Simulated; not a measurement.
Relaxed sheet of PbS2 (a trial structure of the 1H type), cell area A = 12.023 Å²:

```
CELL_PARAMETERS angstrom
3.72603 0.00000 0.00000
-1.86301 3.22683 0.00000
0.00000 0.00000 32.00000
ATOMIC_POSITIONS crystal
Pb 0.00000 0.00000 0.50000
S 0.33333 0.66667 0.55246
S 0.33333 0.66667 0.44754
```

Level of theory: DFT PBE+D3(BJ), scalar-relativistic, plane waves, PAW. Settings: cutoff 420 eV, Γ-centred mesh 12×12×1 on the computed 3-atom cell, Gaussian smearing of 0.01 eV; no spin polarisation. No periodic images along c.

Under strain along x with y held, atoms relaxed, stress positive in compression; ΔE is the free energy at this smearing, of which the stress is the derivative:

```csv
strain (%),σxx (N/m),σyy (N/m),ΔE (meV/cell),thickness (Å)
-2,1.520,0.397,11.15,3.366
+2,-1.339,-0.369,10.29,3.350
```

Q: Which in-plane elastic constants follow from the stresses?

A: Central differences over Δε = 0.04 give C11 = 71.5 N/m from the stress along the strain and C12 = 19.1 N/m from the stress across it. The sheet is hexagonal, so C22 = C11: Poisson's ratio is C12/C11 = 0.27, Young's modulus (C11² − C12²)/C11 = 66 N/m and the shear modulus (C11 − C12)/2 = 26.2 N/m.

Q: Do the energies agree?

A: The second difference [ΔE(−ε) + ΔE(+ε)]/(A·ε²) = (11.15 + 10.29) meV/(12.023 Å² × 0.0004) × 16.02 N/m per eV/Å² = 71.4 N/m should equal C11 = 71.5 N/m; they differ by 0.1 %, so the two routes agree. The stress in compression and in tension differ in size because of the third-order constants.

Q: The unstrained thickness between the outer atoms is 3.357 Å. How does it respond?

A: d ln t/dε = (3.350 − 3.366)/(3.357 × 0.04) = -0.12: the sheet thins as it is stretched, as its bonds turn towards the plane.

Wall times with 3 atoms in the input, where recorded: PBE+D3(BJ) cell relaxation, 58 s; PBE+D3(BJ) relaxation (3 runs), 1.8 to 2 min each. They ran on one thread (processor not recorded). This isn't a like-for-like benchmark. The program was a development build.
